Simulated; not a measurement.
A crystal relaxed with r2SCAN has space group P6_3/mmc (No. 194) and a = 3.280 Å, c = 4.000 Å.

| atom | site | x | y | z |
| --- | --- | --- | --- | --- |
| Xx | 2c | 0.3333 | 0.6667 | 0.2500 |
| F | 2d | 0.6667 | 0.3333 | 0.2500 |

With r2SCAN the gap is 8.53 eV and direct, at Γ. HSE06 gives a direct gap of 9.98 eV at Γ. Meshes: r2SCAN 12×12×6, HSE06 6×6×4. r2SCAN's ε∞ is 1.9 along all three axes, to this precision.

Problem. Which element is Xx?
A. Cs
B. Na
C. Li
D. Cu

Solution. C. Xx is Li: LiF in the h-MgO-type structure. Li has 5 F at 1.89–2.00 Å; F has 5 Li at 1.89–2.00 Å.

(Calculated; spin-unpolarised; the phase may be known or hypothetical.)

The meshes of the hybrids are coarse, so their gaps aren't converged to the digits shown.

Run times: 8 timed runs behind this (inputs of 4 atoms) needed 5.3 s to 2.1 min of wall time each (median 60 s), on 2 threads (processor not recorded). The program was a development build.
